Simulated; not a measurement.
Theory: DFT PBE, scalar-relativistic, plane waves, PAW. All cells share a 420 eV cutoff and Γ-centred k meshes spaced at most about 0.3 Å⁻¹ (about 0.25 or finer for metals, 2π included). No spin polarisation.

Temperature and zero-point effects are left out.

Two forms of Li3B2H9 were relaxed alike.

1. Space group P-3m1 (No. 164), trigonal, a = 4.301 Å, c = 5.292 Å. Li on a site of symmetry 3m has 12 H at 2.04–2.27 Å; Li on a site of symmetry -3m has 12 H at 2.15–2.17 Å; around B lie 3 H at 1.29 Å and 3 H at 1.65 Å; H on a site of symmetry m is surrounded by 1 B at 1.29 Å, 4 H at 1.96–2.08 Å and 4 Li at 2.15–2.27 Å; H on a site of symmetry 2/m has 2 B at 1.65 Å, 4 Li at 2.04–2.15 Å and 8 H at 2.08–2.15 Å.

2. Space group Cm (No. 8), monoclinic, a = 7.969 Å, b = 9.952 Å, c = 4.282 Å, β = 120.7°. Around Li on a site of symmetry 1 lie 1 H at 1.88 Å and 6 H at 2.02–2.27 Å; Li on a site of symmetry m has 5 H at 1.91–1.93 Å; around B lie 4 H at 1.22–1.23 Å; around H on a site of symmetry 1 lie 1 B at 1.22 Å, 3 H at 1.98–2.01 Å and 1 Li at 2.02 Å; H on a second site of symmetry 1 is surrounded by 1 B at 1.22 Å, 3 H at 1.98–2.00 Å and 1 Li at 2.13 Å; 3 more sites not described.

Problem. Which would you expect to be lower, and how large is the difference?

Solution. Cell 2 is lower, by 0.36 eV/atom. Cell 1 has space group P-3m1 (No. 164), 6.1 Å³/atom and no gap on its mesh; cell 2 has space group Cm (No. 8), 10.4 Å³/atom and a gap of 4.78 eV. Counting H atoms around B and Li (those within 1.25 times the shortest such distance or 1.15 times the sum of covalent radii, 1.27 where that leaves under three; a slash parts the counts of unlike sites), cell 1 has Li 12, B 3 and cell 2 has Li 5/7, B 4. The lower one is the more open, so pressure narrows the difference. Origin: cell 1, invented; cell 2, invented, then shaken at random and relaxed again. Shaken at random and relaxed again, cell 1 falls into cell 2, 0.36 eV/atom lower, so it is a saddle point or a shallow minimum. Checks on cell 2: imaginary modes on a 1×1×2 q mesh (to 113i cm⁻¹).

Kohn–Sham gaps at this level usually fall short of measured ones. With hydrogen, zero-point motion can shift such differences by 10 meV/atom or more. Cells without such a test can be saddle points.
